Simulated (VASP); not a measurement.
# In (Pm-3m) in VASP: density of states with PBE

Aim: the density of states of In with PBE.

Program: VASP 6.6.1. These are calculated values, not measurements. Logs are shortened: lines on timing, memory, paths and dates and some standing lists are left out, and cuts for length are marked.

## Step 1: Starting point

It takes space group Pm-3m (No. 221, cubic). The conventional cell has a = 3.087 Å, b = 3.087 Å, c = 3.087 Å, α = 90.00°, β = 90.00°, γ = 90.00°. Around In (site symmetry m-3m) lie 6 In at 3.09 Å.

This isn't the form of In at room conditions, which is tetragonal.

## Step 2: Density of states, PBE

POSCAR reads:

```
In
1.0
    3.0868426646      0.0000000000      0.0000000000
    0.0000000000      3.0868426646      0.0000000000
    0.0000000000      0.0000000000      3.0868426646
In
1
Direct
    0.0000000000      0.0000000000      0.0000000000
```

INCAR.step1 reads:

```
SYSTEM = In
  PREC = Accurate
  ENCUT = 520
  EDIFF = 1E-7
  ISMEAR = -1
  SIGMA = 0.03
  LREAL = .False.
  LASPH = .True.
  NELM = 100
  ALGO = Normal
  ISIF = 2
  LWAVE = .False.
  LCHARG = .True.
  GGA = PE
  NBANDS = 12
```

KPOINTS.step1 reads:

```
Automatic mesh
0
Gamma
  12 12 12
  0 0 0
```

INCAR.step2 reads:

```
SYSTEM = In
  PREC = Accurate
  ENCUT = 520
  EDIFF = 1E-7
  ISMEAR = -5
  SIGMA = 0.03
  LREAL = .False.
  LASPH = .True.
  NELM = 100
  ALGO = Normal
  ISIF = 2
  LWAVE = .False.
  LCHARG = .False.
  GGA = PE
  LORBIT = 11
  NBANDS = 12
  NEDOS = 1001
  ICHARG = 11
```

KPOINTS.step2 reads:

```
Automatic mesh
0
Gamma
  18 18 18
  0 0 0
```

Potentials or basis: VASP PAW PBE potentials, release 64 (In_d).

On the command line:

```
$ cat potpaw_PBE.64/In_d/POTCAR > POTCAR
$ cp INCAR.step1 INCAR
$ cp KPOINTS.step1 KPOINTS
$ mpirun -np 1 vasp_std > vasp.out
$ cp INCAR.step2 INCAR
$ cp KPOINTS.step2 KPOINTS
$ mpirun -np 1 vasp_std > vasp.out
```

OUTCAR:

```text
SYSTEM = In
   PREC = Accurate
   ENCUT = 520
   EDIFF = 1E-7
   ISMEAR = -5
   LREAL = .False.
   LASPH = .True.
   NELM = 100
   ISIF = 2
   GGA = PE
   LORBIT = 11
   ICHARG = 11

 ion  position               nearest neighbor table
   1  0.000  0.000  0.000-

  LATTYP: Found a simple cubic cell.
 ALAT       =     3.0868426646

  Lattice vectors:

 A1 = (   3.0868426646,   0.0000000000,   0.0000000000)
 A2 = (   0.0000000000,   3.0868426646,   0.0000000000)
 A3 = (   0.0000000000,   0.0000000000,   3.0868426646)

Analysis of symmetry for initial positions (statically):
=====================================================================
 Subroutine PRICEL returns:
 Original cell was already a primitive cell.

 Routine SETGRP: Setting up the symmetry group for a
 simple cubic supercell.

 Subroutine GETGRP returns: Found 48 space group operations
 (whereof 48 operations were pure point group operations)
 out of a pool of 48 trial point group operations.

The static configuration has the point symmetry O_h .

Analysis of symmetry for dynamics (positions and initial velocities):
=====================================================================
 Subroutine PRICEL returns:
 Original cell was already a primitive cell.

 Routine SETGRP: Setting up the symmetry group for a
 simple cubic supercell.

 Subroutine GETGRP returns: Found 48 space group operations
 (whereof 48 operations were pure point group operations)
 out of a pool of 48 trial point group operations.

The dynamic configuration has the point symmetry O_h .

 Subroutine INISYM returns: Found 48 space group operations
 (whereof 48 operations are pure point group operations),
 and found     1 'primitive' translations

----------------------------------------------------------------------------------------

                                     Primitive cell

  volume of cell :      29.4133

  direct lattice vectors                    reciprocal lattice vectors
     3.086842665  0.000000000  0.000000000     0.323955611  0.000000000  0.000000000
     0.000000000  3.086842665  0.000000000     0.000000000  0.323955611  0.000000000
     0.000000000  0.000000000  3.086842665     0.000000000  0.000000000  0.323955611

  length of vectors
     3.086842665  3.086842665  3.086842665     0.323955611  0.323955611  0.323955611

  position of ions in fractional coordinates (direct lattice)
     0.000000000  0.000000000  0.000000000

  ion indices of the primitive-cell ions
   primitive index   ion index
                 1           1

----------------------------------------------------------------------------------------

 KPOINTS: Automatic mesh

Automatic generation of k-mesh.
 Grid dimensions read from file:
 generate k-points for:   18   18   18

 Generating k-lattice:

  Cartesian coordinates                     Fractional coordinates (reciprocal lattice)
     0.017997534  0.000000000  0.000000000     0.055555556  0.000000000  0.000000000
     0.000000000  0.017997534  0.000000000     0.000000000  0.055555556  0.000000000
     0.000000000  0.000000000  0.017997534     0.000000000  0.000000000  0.055555556

  Length of vectors
     0.017997534  0.017997534  0.017997534

  Shift w.r.t. Gamma in fractional coordinates (k-lattice)
     0.000000000  0.000000000  0.000000000

 TETIRR: Found   2900 inequivalent tetrahedra from    34992

 Subroutine IBZKPT returns following result:
 ===========================================

 Found    220 irreducible k-points:

 Following reciprocal coordinates:
            Coordinates               Weight
  0.000000  0.000000  0.000000      1.000000
  0.055556  0.000000  0.000000      6.000000
  0.111111  0.000000  0.000000      6.000000
  0.166667  0.000000  0.000000      6.000000
  0.222222  0.000000  0.000000      6.000000
  0.277778  0.000000  0.000000      6.000000
[... 16 lines left out ...]
  0.277778  0.111111  0.000000     24.000000
  0.333333  0.111111  0.000000     24.000000
 [... further k-points ...]
   k-points           NKPTS =    220   k-points in BZ     NKDIM =    220   number of bands    NBANDS=     12
   number of dos      NEDOS =   1001   number of ions     NIONS =      1
   total plane-waves  NPLWV =  13824
   dimension x,y,z NGX =    24 NGY =   24 NGZ =   24
   dimension x,y,z NGXF=    48 NGYF=   48 NGZF=   48
   ions per type =               1
   NGX,Y,Z   is equivalent  to a cutoff of  12.93, 12.93, 12.93 a.u.
   NGXF,Y,Z  is equivalent  to a cutoff of  25.85, 25.85, 25.85 a.u.
 SYSTEM =  In
   PREC   = accura    normal or accurate (medium, high low for compatibility)
   ISTART =      0    job   : 0-new  1-cont  2-samecut
   ICHARG =     11    charge: 1-file 2-atom 10-const
   ISPIN  =      1    spin polarized calculation?
   LNONCOLLINEAR =      F non collinear calculations
   LSORBIT =      F    spin-orbit coupling
   LASPH  =      T    aspherical Exc in radial PAW
   ENCUT  =  520.0 eV  38.22 Ry    6.18 a.u.   5.74  5.74  5.74*2*pi/ulx,y,z
   NELM   =    100;   NELMIN=  2; NELMDL=  0     # of ELM steps
   EDIFF  = 0.1E-06   stopping-criterion for ELM
   LREAL  =      F    real-space projection
   EDIFFG = 0.1E-05   stopping-criterion for IOM
   NSW    =      0    number of steps for IOM
   IBRION =     -1    ionic relax: 0-MD 1-quasi-New 2-CG
   NFREE  =      0    steps in history (QN), initial steepest desc. (CG)
   ISIF   =      2    stress and relaxation
   ISYM   =      2    0-nonsym 1-usesym 2-fastsym
   POTIM  = 0.5000    time-step for ionic-motion
   TEBEG  =    0.0;   TEEND  =   0.0 temperature during run
   PSTRESS=    0.0 pullay stress
   NELECT =      13.0000    total number of electrons
   NUPDOWN=      -1.0000    fix difference up-down
   EMIN   =  10.00;   EMAX   =-10.00  energy-range for DOS
   EFERMI =   0.00;   METHOD = LEGACY
   ISMEAR =    -5;   SIGMA  =   0.03  broadening in eV -4-tet -1-fermi 0-gaus
   EFERMI_NEDOS =   21; number of points for ismear=-14 and -15
   IALGO  =     38    algorithm
   IMIX   =      4    mixing-type and parameters
     AMIX     =   0.40;   BMIX     =  1.00
     AMIX_MAG =   1.60;   BMIX_MAG =  1.00
  volume/ion in A,a.u.               =      29.41       198.49
  Fermi-wavevector in a.u.,A,eV,Ry     =   1.247024  2.356534 21.157994  1.555069
  Thomas-Fermi vector in A             =   2.381175
   LORBIT       =     11    0 simple, 1 ext, 2 COOP (PROOUT), +10 PAW based schemes
   GGA     = PE    functional components
   LHFCALC =     F    Hartree Fock is set to
   AEXX    =    0.0000 exact exchange contribution
   IVDW    =     0    specifies the selected vdW correction
   LEPSILON=     F    determine dielectric tensor
   LRPA    =     F    only Hartree local field effects (RPA)
 non-spin polarized calculation
 Fermi weights with tetrahedron method with Bloechl corrections
  energy-cutoff  :      520.00
  volume of cell :       29.41
 maximum number of plane-waves:       840
 NGX is ok and might be reduce to    24

 number of electron      12.9999984 magnetization

 Free energy of the ion-electron system (eV)
  ---------------------------------------------------
  ext. energy  EPLUGINS =         0.00000000
  ---------------------------------------------------
  free energy    TOTEN  =        -2.46305838 eV

  energy without entropy =       -2.46305838  energy(sigma->0) =       -2.46305838

 E-fermi :   6.1233     XC(G=0):  -9.6303

 val. band max:        6.1993787227   @ k =   0.5000   0.4444   0.3889
 cond. band min:       6.0132265632   @ k =   0.5000   0.5000   0.1667
 fundamental gap:     -0.1861521595
 Fermi energy:         6.1233307138

 k-point     1 :       0.0000    0.0000    0.0000
  band No.  band energies     occupation
      1      -8.8096      2.00000
      2      -8.8096      2.00000
      3      -8.1554      2.00000
      4      -8.1554      2.00000
      5      -8.1554      2.00000
      6      -2.7268      2.00000
      7      13.2217      0.00000
      8      13.2217      0.00000
      9      13.2217      0.00000
     10      16.3763      0.00000
     11      16.3763      0.00000
     12      17.4177      0.00000

 k-point     2 :       0.0556    0.0000    0.0000
  band No.  band energies     occupation
      1      -8.8083      2.00000
      2      -8.7954      2.00000
      3      -8.1609      2.00000
      4      -8.1609      2.00000
      5      -8.1550      2.00000
      6      -2.6761      2.00000
      7      12.4849      0.00000
      8      13.2800      0.00000
      9      13.2800      0.00000
     10      16.4078      0.00000
     11      16.8043      0.00000
     12      17.8263      0.00000

 k-point     3 :       0.1111    0.0000    0.0000
  band No.  band energies     occupation
      1      -8.8047      2.00000
      2      -8.7548      2.00000
      3      -8.1767      2.00000
      4      -8.1767      2.00000
      5      -8.1536      2.00000
      6      -2.5237      2.00000
      7      11.0932      0.00000
      8      13.4526      0.00000
      9      13.4526      0.00000
     10      16.5028      0.00000
     11      17.0893      0.00000
     12      19.2309      0.00000

 k-point     4 :       0.1667    0.0000    0.0000
  band No.  band energies     occupation
      1      -8.7992      2.00000
      2      -8.6929      2.00000
      3      -8.2008      2.00000
      4      -8.2008      2.00000
      5      -8.1516      2.00000
      6      -2.2681      2.00000
      7       9.6043      0.00000
      8      13.7336      0.00000
      9      13.7336      0.00000
     10      16.6618      0.00000
     11      17.2719      0.00000
     12      21.0266      0.00000

 k-point     5 :       0.2222    0.0000    0.0000
  band No.  band energies     occupation
      1      -8.7925      2.00000
      2      -8.6175      2.00000
      3      -8.2303      2.00000
      4      -8.2303      2.00000
      5      -8.1491      2.00000
      6      -1.9080      2.00000
      7       8.1435      0.00000
      8      14.1121      0.00000
      9      14.1121      0.00000
     10      16.8861      0.00000
     11      17.4807      0.00000
     12      22.9306      0.00000
[... 228 lines left out ...]
      1      -8.7634      2.00000
      2      -8.6671      2.00000
      3      -8.2255      2.00000
      4      -8.1989      2.00000
      5      -8.1726      2.00000
      6      -2.0656      2.00000
      7       9.7961      0.00000
      8      11.5850      0.00000
      9      13.9667      0.00000
     10      17.0658      0.00000
     11      19.3385      0.00000
     12      21.0120      0.00000

 k-point    22 :       0.2222    0.1111    0.0000
  band No.  band energies     occupation
      1      -8.7544      2.00000
      2      -8.5924      2.00000
      3      -8.2570      2.00000
      4      -8.2281      2.00000
      5      -8.1699      2.00000
      6      -1.7065      2.00000
      7       8.3406      0.00000
      8      11.9336      0.00000
      9      14.3471      0.00000
     10      17.2874      0.00000
     11      19.3978      0.00000
     12      21.4718      0.00000

 k-point    23 :       0.2778    0.1111    0.0000
  band No.  band energies     occupation
      1      -8.7464      2.00000
      2      -8.5120      2.00000
      3      -8.2902      2.00000
      4      -8.2590      2.00000
      5      -8.1671      2.00000
      6      -1.2439      2.00000
      7       6.9511     -0.05377
      8      12.3716      0.00000
      9      14.8081      0.00000
     10      17.5667      0.00000
     11      19.0955      0.00000
     12      21.0828      0.00000

 k-point    24 :       0.3333    0.1111    0.0000
  band No.  band energies     occupation
      1      -8.7392      2.00000
      2      -8.4366      2.00000
      3      -8.3212      2.00000
      4      -8.2878      2.00000
      5      -8.1645      2.00000
      6      -0.6838      2.00000
      7       5.6553      1.75029
      8      12.8805      0.00000
      9      15.3205      0.00000
     10      17.8864      0.00000
     11      18.3946      0.00000
     12      21.0913      0.00000

 [... further k-points ...]
[... 5 lines left out ...]
  --------------------------------------------------------------------------------------
  -------------------------------------------------------------------------------------
  Total        0.0786305      0.0786305      0.0786305      0.0000000     -0.0000000      0.0000000
  in kB        4.2830976      4.2830976      4.2830976      0.0000000     -0.0000000      0.0000000
  external PRESSURE =       4.2830976 kB  Pullay stress =       0.0000000 kB

 VOLUME and BASIS-vectors are now :
 -----------------------------------------------------------------------------
  energy-cutoff  :      520.00
  volume of cell :       29.41
      direct lattice vectors                 reciprocal lattice vectors
     3.086842665  0.000000000  0.000000000     0.323955611  0.000000000  0.000000000
     0.000000000  3.086842665  0.000000000     0.000000000  0.323955611  0.000000000
     0.000000000  0.000000000  3.086842665     0.000000000  0.000000000  0.323955611

 POSITION                                       TOTAL-FORCE (eV/Angst)
 -----------------------------------------------------------------------------------
      0.00000      0.00000      0.00000         0.000000      0.000000      0.000000
 -----------------------------------------------------------------------------------
    total drift:                               -0.000000      0.000000     -0.000000

  FREE ENERGIE OF THE ION-ELECTRON SYSTEM (eV)
  ---------------------------------------------------
  free  energy   TOTEN  =        -2.4630583753 eV

  energy  without entropy=       -2.4630583753  energy(sigma->0) =       -2.46305838

 total charge

# of ion       s       p       d       tot
------------------------------------------
    1        0.983   0.531   9.839  11.353
```

Run time: 24 s. Hardware: 1 thread of Intel Xeon Platinum 8559C (Emerald Rapids), shared host; peak memory 0.19 GiB.

Results:

- Valence electrons inside the program's atomic spheres: In 11.35

States per cell in windows of 1 eV (zero at the Fermi level; states under -8 eV left out):
```tsv
from (eV)	total	In1_p	In1_s	In1_d
-8.0	0.22	0.01	0.10	0.00
-7.0	0.30	0.02	0.14	0.00
-6.0	0.41	0.03	0.19	0.01
-5.0	0.36	0.03	0.17	0.01
-4.0	0.29	0.03	0.13	0.00
-3.0	0.36	0.08	0.10	0.01
-2.0	0.41	0.12	0.06	0.01
-1.0	0.57	0.20	0.04	0.01
0.0	0.55	0.20	0.04	0.02
1.0	0.52	0.19	0.04	0.02
2.0	0.52	0.19	0.05	0.03
3.0	0.43	0.15	0.04	0.03
4.0	0.56	0.15	0.06	0.04
5.0	0.69	0.17	0.06	0.06
6.0	0.74	0.19	0.04	0.06
7.0	0.79	0.22	0.04	0.07
```

Caveat: tetrahedron occupations give inexact forces and stress in metals.
